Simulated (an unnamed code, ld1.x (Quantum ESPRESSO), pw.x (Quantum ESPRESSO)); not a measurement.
# molybdenum: does the RRKJ potential hold in the solid?

Mo, norm-conserving RRKJ (Kleinman–Bylander form), made with ld1.x (Quantum ESPRESSO) 7.5 (LDA (PW92), scalar-relativistic). Core [Kr], reference 4d5 5s1 5p0. Waves: 5p (bound, empty): rc 3.10 bohr; 4d (bound): rc 1.55 bohr; 5s (bound): rc 2.10 bohr. Local part: the s channel. Core correction: a·sin(br)/r model core inside 1.40 bohr. rho0 = 0.02.

Atomic tests: cutoffs needed: 40 Ry and 70 Ry (the cutoffs (Ry, on a coarse ladder) from which the occupation-weighted sum of valence levels, in a spherical-Bessel basis at the reference potential, stays within 10 and 1 mRy of its value at 400 Ry); ghost test: no extra level below or beside the all-electron valence levels (p, d, s, f tested) (spherical-Bessel basis up to 400 Ry, 20 bohr box); configuration tests: 1 of 9 tests not solved or not reliable.

Crystal test: fcc Mo in pw.x 7.5, no spin, 14³ k-points, Fermi–Dirac smearing 0.01 Ry, cutoffs 85/340 Ry. The reference is all-electron LAPW (unnamed code) with the same functional, mesh and smearing; V0 and B0 come from Birch–Murnaghan fits to the pressures at five volumes. Errors are pseudo minus all-electron; Δ is the rms difference of the E(V) curves that follow from these fits, minima aligned, over ±6 % about the mean V0. Mesh and smearing are coarse, so the numbers serve the comparison and aren't converged zero-temperature values; the lattice is a test structure that the element need not adopt.

| V (Å³/atom) | P all-electron (GPa) | P pseudo (GPa) |
| --- | --- | --- |
| 14.493 | 15.36 | 23.88 |
| 14.875 | 7.32 | 14.99 |
| 15.256 | 0.23 | 7.17 |
| 15.637 | -6.02 | 0.28 |
| 16.019 | -11.54 | -5.80 |

All-electron: a0 = 3.938 Å (V0 = 15.27 Å³/atom), B0 = 265.2 GPa.

Pseudopotential: mean pressure error (GPa): +7.03; a0 (Å): 3.971; a0 error (%): +0.83; B0 error (%): -0.5; Δ (meV/atom): 22.4. The largest radius (3.10 bohr) exceeds half the bond length (2.63 bohr), so the spheres overlap, which is one possible source of error among others. This is a poor potential for the solid. Atomic configuration tests: 1 of 9 tests not solved or not reliable.

Task: At the middle volume, how do free energy and pressure move when the wave cutoff is lowered (ecutrho kept at four times it)?

Result:

```csv
cutoff (Ry),shift of F (meV/atom),shift of P (GPa)
38,+92.8,-6.21
51,+27.0,-0.15
68,+7.5,-0.41
```

The run at the middle volume (104 k-points, 9 iterations) took about 9.9 s on one core of a shared host (Neoverse-V2, 32 threads, 247 GiB, load 13).
